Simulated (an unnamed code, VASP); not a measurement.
## Mn: VASP beside the unnamed code

```xyz
1
Lattice="-1.4285 1.4285 1.4285 1.4285 -1.4285 1.4285 1.4285 1.4285 -1.4285" Properties=species:S:1:pos:R:3 pbc="T T T"
Mn    0.0000    0.0000    0.0000
```

Alike in both runs: task single point; functional BLYP; k mesh 18 × 18 × 18; occupations fermi-dirac, width 0.1 eV; no spin polarisation.

|  | VASP | unnamed code |
| --- | --- | --- |
| version | VASP 6.6.1 | unnamed code |
| potentials or method | VASP PAW PBE potentials, release 64 (Mn_pv) | plane waves (420 eV) with PAW, scalar-relativistic |
| plane-wave cutoff (eV) | 520 | 420 |
| valence electrons in the cell | 13 | 15 |

VASP gave:

| Quantity | Value |
| --- | --- |
| pressure (GPa) | -8.8 |

Which values does the unnamed code return?

Pressure (GPa): -8.9.

With one functional, cell and mesh, what is left measures potentials, basis and numerics. The two sets of potentials don't hold the same shells in valence.

Caveats: the PAW data sets were made with another functional, which shifts forces and pressure a little (VASP); the run has no spin polarisation. Spin polarisation is off, so any magnetic state and its effect on volume and gap are missing.

How long it took:

|  | VASP | unnamed code |
| --- | --- | --- |
| wall time | not given | 1.5 s |
| run on | 1 core | 2 threads |
| processor | Intel Xeon Platinum 8375C (Ice Lake) | Arm Neoverse V1 |
| launch command | `mpirun -np 1 vasp_std > vasp.out` | not recorded |

Each run was timed once on a host shared with other jobs, which can slow it. A run may also have computed things that aren't shown. The unnamed code was a development build.
